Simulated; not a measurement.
# Co vacancy in EuCo2As2, calculated

All numbers are calculated (PBE, collinear spin, no spin-orbit coupling; PAW set soft_2, 420 eV, k-mesh 4×4×2 shifted by half a step), not measured.

The relaxed host crystal (no gap at this level of theory):

```yaml
crystal:
  lattice:
    - [-2.01160, 2.01160, 5.23999]
    - [2.01160, -2.01160, 5.23999]
    - [2.01160, 2.01160, -5.23999]
  atoms:
    - { symbol: Eu, position: [0.00000, 0.00000, 0.00000] }
    - { symbol: Co, position: [0.75000, 0.25000, 0.50000] }
    - { symbol: Co, position: [0.25000, 0.75000, 0.50000] }
    - { symbol: As, position: [0.36286, 0.36286, 0.00000] }
    - { symbol: As, position: [0.63714, 0.63714, 0.00000] }
```

Supercell of 20 atoms, rows of the matrix [[1,1,2],[-1,1,0],[-1,-1,0]] times the cell vectors; Co vacancy at (0.750, 0.250, 0.500) in fractions of the cell above. Atoms are relaxed at the host's cell, from a start shaken by 0.05 Å near the defect. The cell loses 1 of its 8 Co, so this is a heavily defective crystal.

Distances from the empty Co site (Å), by shell of the perfect crystal:

| shell | perfect crystal | relaxed, charge 0 |
| --- | --- | --- |
| 4 As | 2.33 | 2.22 |

```
charge  moment of the cell (μB)  gap of the cell on the mesh (eV)
     0                    32.64                              0.00
```

At charge 0 the unpaired electrons sit on atoms with moments (μB): 4 Eu of 6.70, 7 Co of 0.52 to 0.97.

Formation energy of the neutral defect: 0.29 eV, taking atoms from and to the elements' standard states (no corrections for gases), so it belongs to those chemical potentials alone.

Caveats: 4f shell without a U, which puts 4f levels too near the Fermi level; open f or d shells may hold a state above the lowest; small supercell, so energies and levels can be off by tenths of an eV; one random start near the defect, so other minima are possible.

The four As neighbours move towards the empty Co site, from 2.33 to 2.22 Å. In a metal the missing charge is screened within a short distance, so the As atoms feel little of the mutual repulsion that drives anions apart around a cation vacancy in an ionic crystal. With the Co core gone, they can probably relax into the free space.

The Eu moments of 6.70 μB fit a nearly half-filled 4f shell, essentially Eu2+, and the cell total requires the Co moments to lie parallel to them. At ambient pressure, however, the real compound orders antiferromagnetically on Eu, with little or no ordered Co moment. The Co moments here probably reflect the neglect of spin fluctuations in PBE, helped by a host cell that is too short along c and so leans towards the collapsed, magnetic form.

Elemental Co is the Co-rich limit, so the 0.29 eV would fall under Co-poorer conditions. This suggests that Co deficiency is easily accommodated, but it doesn't establish an equilibrium concentration.

Wall times, where recorded: PBE single point (20 atoms), 15 s; PBE cell relaxation (2 runs, 5 atoms), 50 to 96 s each; PBE relaxation (19 atoms), 8.8 min. They ran on 8 threads of Arm Neoverse V1. Launch command: `dft run input.yaml --threads 8 --pin off --max-ram 14336MiB --backend cpu --events-out ev --progress --plain --runs-dir out`. Each time covers all that its run computed. The machines were shared, and the program was a development build.
